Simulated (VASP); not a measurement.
# C: molecular dynamics at constant pressure

C, P6_3/mmc (no. 194), 588 atoms in the cell. PBE with D3(BJ), molecular dynamics; PAW potentials C (PBE set).

Ensemble: NpT; Target temperature (K): 500; Forces from: machine-learned force field; Force field trained on: 36 atoms, 2x2x2 mesh.

## Input

INCAR:
```
IBRION = 0
ISIF = 3
ISYM = 0
LANGEVIN_GAMMA = 5
LANGEVIN_GAMMA_L = 5
MDALGO = 3
ML_LMLFF = True
ML_MODE = run
ML_OUTBLOCK = 10
NSW = 80000
PMASS = 500
POTIM = 0.5
RANDOM_SEED = 174355 0 0
TEBEG = 500
TEEND = 500
```

KPOINTS:
```
k-points
0
Gamma
  1 1 1
```

POSCAR:
```
C
1.0
   17.2270000000      0.0000000000      0.0000000000
   -8.6135000000     14.9190196309      0.0000000000
    0.0000000000      0.0000000000     20.1240000000
C
588
Direct
    0.0000000000      0.0000000000      0.0833333333
    0.0000000000      0.0000000000      0.4166666667
    0.0000000000      0.0000000000      0.7500000000
    0.0000000000      0.1428571429      0.0833333333
    0.0000000000      0.1428571429      0.4166666667
    0.0000000000      0.1428571429      0.7500000000
    0.0000000000      0.2857142857      0.0833333333
    0.0000000000      0.2857142857      0.4166666667
    0.0000000000      0.2857142857      0.7500000000
    0.0000000000      0.4285714286      0.0833333333
    0.0000000000      0.4285714286      0.4166666667
    0.0000000000      0.4285714286      0.7500000000
    0.0000000000      0.5714285714      0.0833333333
    0.0000000000      0.5714285714      0.4166666667
    0.0000000000      0.5714285714      0.7500000000
    0.0000000000      0.7142857143      0.0833333333
    0.0000000000      0.7142857143      0.4166666667
    0.0000000000      0.7142857143      0.7500000000
    0.0000000000      0.8571428571      0.0833333333
    0.0000000000      0.8571428571      0.4166666667
    0.0000000000      0.8571428571      0.7500000000
    0.1428571429      0.0000000000      0.0833333333
    0.1428571429      0.0000000000      0.4166666667
    0.1428571429      0.0000000000      0.7500000000
    0.1428571429      0.1428571429      0.0833333333
    0.1428571429      0.1428571429      0.4166666667
    0.1428571429      0.1428571429      0.7500000000
    0.1428571429      0.2857142857      0.0833333333
    0.1428571429      0.2857142857      0.4166666667
    0.1428571429      0.2857142857      0.7500000000
    0.1428571429      0.4285714286      0.0833333333
    0.1428571429      0.4285714286      0.4166666667
    0.1428571429      0.4285714286      0.7500000000
    0.1428571429      0.5714285714      0.0833333333
    0.1428571429      0.5714285714      0.4166666667
    0.1428571429      0.5714285714      0.7500000000
    0.1428571429      0.7142857143      0.0833333333
    0.1428571429      0.7142857143      0.4166666667
    0.1428571429      0.7142857143      0.7500000000
    0.1428571429      0.8571428571      0.0833333333
    0.1428571429      0.8571428571      0.4166666667
    0.1428571429      0.8571428571      0.7500000000
    0.2857142857      0.0000000000      0.0833333333
    0.2857142857      0.0000000000      0.4166666667
    0.2857142857      0.0000000000      0.7500000000
    0.2857142857      0.1428571429      0.0833333333
    0.2857142857      0.1428571429      0.4166666667
    0.2857142857      0.1428571429      0.7500000000
    0.2857142857      0.2857142857      0.0833333333
    0.2857142857      0.2857142857      0.4166666667
    0.2857142857      0.2857142857      0.7500000000
    0.2857142857      0.4285714286      0.0833333333
    0.2857142857      0.4285714286      0.4166666667
    0.2857142857      0.4285714286      0.7500000000
    0.2857142857      0.5714285714      0.0833333333
    0.2857142857      0.5714285714      0.4166666667
    0.2857142857      0.5714285714      0.7500000000
    0.2857142857      0.7142857143      0.0833333333
    0.2857142857      0.7142857143      0.4166666667
    0.2857142857      0.7142857143      0.7500000000
    0.2857142857      0.8571428571      0.0833333333
    0.2857142857      0.8571428571      0.4166666667
    0.2857142857      0.8571428571      0.7500000000
    0.4285714286      0.0000000000      0.0833333333
    0.4285714286      0.0000000000      0.4166666667
    0.4285714286      0.0000000000      0.7500000000
    0.4285714286      0.1428571429      0.0833333333
    0.4285714286      0.1428571429      0.4166666667
    0.4285714286      0.1428571429      0.7500000000
[... 467 lines left out ...]
    0.6666666667      0.4761904762      0.9166666667
    0.6666666667      0.6190476190      0.2500000000
    0.6666666667      0.6190476190      0.5833333333
    0.6666666667      0.6190476190      0.9166666667
    0.6666666667      0.7619047619      0.2500000000
    0.6666666667      0.7619047619      0.5833333333
    0.6666666667      0.7619047619      0.9166666667
    0.6666666667      0.9047619048      0.2500000000
    0.6666666667      0.9047619048      0.5833333333
    0.6666666667      0.9047619048      0.9166666667
    0.8095238095      0.0476190476      0.2500000000
    0.8095238095      0.0476190476      0.5833333333
    0.8095238095      0.0476190476      0.9166666667
    0.8095238095      0.1904761905      0.2500000000
    0.8095238095      0.1904761905      0.5833333333
    0.8095238095      0.1904761905      0.9166666667
    0.8095238095      0.3333333333      0.2500000000
    0.8095238095      0.3333333333      0.5833333333
    0.8095238095      0.3333333333      0.9166666667
    0.8095238095      0.4761904762      0.2500000000
    0.8095238095      0.4761904762      0.5833333333
    0.8095238095      0.4761904762      0.9166666667
    0.8095238095      0.6190476190      0.2500000000
    0.8095238095      0.6190476190      0.5833333333
    0.8095238095      0.6190476190      0.9166666667
    0.8095238095      0.7619047619      0.2500000000
    0.8095238095      0.7619047619      0.5833333333
    0.8095238095      0.7619047619      0.9166666667
    0.8095238095      0.9047619048      0.2500000000
    0.8095238095      0.9047619048      0.5833333333
    0.8095238095      0.9047619048      0.9166666667
    0.9523809524      0.0476190476      0.2500000000
    0.9523809524      0.0476190476      0.5833333333
    0.9523809524      0.0476190476      0.9166666667
    0.9523809524      0.1904761905      0.2500000000
    0.9523809524      0.1904761905      0.5833333333
    0.9523809524      0.1904761905      0.9166666667
    0.9523809524      0.3333333333      0.2500000000
    0.9523809524      0.3333333333      0.5833333333
    0.9523809524      0.3333333333      0.9166666667
    0.9523809524      0.4761904762      0.2500000000
    0.9523809524      0.4761904762      0.5833333333
    0.9523809524      0.4761904762      0.9166666667
    0.9523809524      0.6190476190      0.2500000000
    0.9523809524      0.6190476190      0.5833333333
    0.9523809524      0.6190476190      0.9166666667
    0.9523809524      0.7619047619      0.2500000000
    0.9523809524      0.7619047619      0.5833333333
    0.9523809524      0.7619047619      0.9166666667
    0.9523809524      0.9047619048      0.2500000000
    0.9523809524      0.9047619048      0.5833333333
    0.9523809524      0.9047619048      0.9166666667
```

Commands:
```
cat potpaw_PBE.64/C/POTCAR > POTCAR
cp ../ML_FF ML_FF
mpirun -np 8 vasp_std > vasp.out
```

## Result

- Mean volume (Å³/atom): 8.945
- Mean temperature of atoms and cell together (K): 498
- Standard error of the mean temperature (K): 1.3
- Relative fluctuation of the kinetic energy: 0.034
- Canonical value of that fluctuation: 0.034
- Bulk modulus from volume fluctuations (GPa): 33
- Force error on the training data (eV/Å): 0.036
- Energy error on the training data (eV/atom): 0.0004

Course of the run:

| Time (fs) | Temperature (K) | Potential energy less the first (meV/atom) | Volume (Å³/atom) |
|---|---|---|---|
| 5 | 257 | 0.0 | 8.802 |
| 3030 | 478 | 29.1 | 8.889 |
| 6055 | 506 | 33.0 | 8.973 |
| 9080 | 480 | 30.6 | 8.900 |
| 12440 | 495 | 30.9 | 8.970 |
| 15465 | 470 | 32.4 | 8.988 |
| 18490 | 485 | 31.4 | 8.923 |
| 21515 | 536 | 34.5 | 8.957 |
| 24540 | 491 | 31.2 | 8.913 |
| 27565 | 523 | 32.1 | 9.011 |
| 30925 | 486 | 32.9 | 8.975 |
| 33950 | 466 | 31.2 | 8.990 |
| 36975 | 481 | 31.8 | 8.863 |
| 40000 | 482 | 27.8 | 9.003 |

REPORT:
```
MDALGO =   3
        LANGEVIN_GAMMA =     5.000
      LANGEVIN_GAMMA_L =     5.000
               SCALING =       0
                 CNEXP =     9.000   14.000
                 PMASS =   500.00000
   LATTICE_CONSTRAINTS =   T T T (X,Y,Z) = 9 degree(s) of freedom
           RANDOM_SEED =            174355                0                0

   original number of atomic DOF:       1764
   number of independent constraints:      0
   number of active DOF:                1764

  Atomic velocities initialized by STEP_tb

  Lattice velocities initialized by STEP_tb

========================================
         MD step No.      10
========================================

   p_b>      0.000     23.267      4.287     27.553

   t_b>    500.000    256.591    416.908    257.405

  >Energies
                    E_tot             E_pot             E_kin               EPS                ES
   e_b>   -0.54718247E+04   -0.54914887E+04    0.19663961E+02    0.00000000E+00    0.00000000E+00

           RANDOM_SEED =            174355            39006                0

[... steps left out ...]

========================================
         MD step No.   80000
========================================

   p_b>      0.000     -8.641      7.452     -1.190

   t_b>    500.000    483.036    275.967    481.985

  >Energies
                    E_tot             E_pot             E_kin               EPS                ES
   e_b>   -0.54382942E+04   -0.54751145E+04    0.36820322E+02    0.00000000E+00    0.00000000E+00

           RANDOM_SEED =            174355           683553              283
```

OSZICAR:
```
10 T=   257. E= -.54718247E+04 F= -.54914887E+04 E0= -.54914887E+04  EK= 0.19664E+02 SP= 0.00E+00 SK= 0.00E+00
     20 T=   244. E= -.54708682E+04 F= -.54894769E+04 E0= -.54894769E+04  EK= 0.18609E+02 SP= 0.00E+00 SK= 0.00E+00
     30 T=   234. E= -.54697142E+04 F= -.54875995E+04 E0= -.54875995E+04  EK= 0.17885E+02 SP= 0.00E+00 SK= 0.00E+00
     40 T=   248. E= -.54688522E+04 F= -.54877632E+04 E0= -.54877632E+04  EK= 0.18911E+02 SP= 0.00E+00 SK= 0.00E+00
     50 T=   310. E= -.54685270E+04 F= -.54922454E+04 E0= -.54922454E+04  EK= 0.23718E+02 SP= 0.00E+00 SK= 0.00E+00
     60 T=   239. E= -.54674434E+04 F= -.54857112E+04 E0= -.54857112E+04  EK= 0.18268E+02 SP= 0.00E+00 SK= 0.00E+00
     70 T=   289. E= -.54668910E+04 F= -.54889335E+04 E0= -.54889335E+04  EK= 0.22043E+02 SP= 0.00E+00 SK= 0.00E+00
     80 T=   278. E= -.54662571E+04 F= -.54875007E+04 E0= -.54875007E+04  EK= 0.21244E+02 SP= 0.00E+00 SK= 0.00E+00
     90 T=   315. E= -.54656093E+04 F= -.54896371E+04 E0= -.54896371E+04  EK= 0.24028E+02 SP= 0.00E+00 SK= 0.00E+00
    100 T=   298. E= -.54652839E+04 F= -.54880784E+04 E0= -.54880784E+04  EK= 0.22794E+02 SP= 0.00E+00 SK= 0.00E+00
[... left out ...]
  67690 T=   482. E= -.54349435E+04 F= -.54717640E+04 E0= -.54717640E+04  EK= 0.36820E+02 SP= 0.00E+00 SK= 0.00E+00
  69740 T=   487. E= -.54351894E+04 F= -.54724292E+04 E0= -.54724292E+04  EK= 0.37240E+02 SP= 0.00E+00 SK= 0.00E+00
  71800 T=   518. E= -.54334789E+04 F= -.54730266E+04 E0= -.54730266E+04  EK= 0.39548E+02 SP= 0.00E+00 SK= 0.00E+00
  73850 T=   502. E= -.54336637E+04 F= -.54720078E+04 E0= -.54720078E+04  EK= 0.38344E+02 SP= 0.00E+00 SK= 0.00E+00
  75900 T=   517. E= -.54321076E+04 F= -.54716274E+04 E0= -.54716274E+04  EK= 0.39520E+02 SP= 0.00E+00 SK= 0.00E+00
  77950 T=   524. E= -.54329327E+04 F= -.54729858E+04 E0= -.54729858E+04  EK= 0.40053E+02 SP= 0.00E+00 SK= 0.00E+00
  80000 T=   482. E= -.54382942E+04 F= -.54751145E+04 E0= -.54751145E+04  EK= 0.36820E+02 SP= 0.00E+00 SK= 0.00E+00
```

Limits: the forces come from a machine-learned force field (ML_FF) trained on 36 atoms, 2x2x2 mesh in a run that isn't shown, not from a calculation at each step.

VASP 6.6.1 took 1175 s on 8 cores (Intel Xeon 6975P-C (Granite Rapids)), a shared host.
